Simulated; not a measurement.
MgO, SrO, BaO: one prototype (NiAs type), with Mg, Sr, Ba on the same site. Each was relaxed with r2SCAN, and the gaps are read on those cells (d direct, i indirect). No spin polarisation and no zero-point or thermal terms; whether a cell exists isn't addressed.

(1) Order them by the HSE06 gap, smallest first (an overlap counts as negative).
A. MgO
B. SrO
C. BaO

(2) And by the lattice length a, shortest first.
A. BaO
B. MgO
C. SrO

(3) And by the mean ε∞ (r2SCAN), smallest first.
A. BaO
B. MgO
C. SrO

Results:

(1) C (3.65 eV), B (4.95 eV), A (6.20 eV).

(2) B (2.923 Å), C (3.563 Å), A (3.811 Å).

(3) B (3.0), C (3.6), A (4.0).

The runs are scalar-relativistic, without spin-orbit coupling.

The meshes of the hybrids are coarse, so their gaps aren't converged to the digits shown.

Timing: 23 timed runs behind this (inputs of 4 atoms) took 1.9 s to 11 min of wall time each (median 37 s), on 2 threads of Intel Xeon Platinum 8488C (Sapphire Rapids), where recorded. Some hosts were shared with other jobs. The program was a development build.
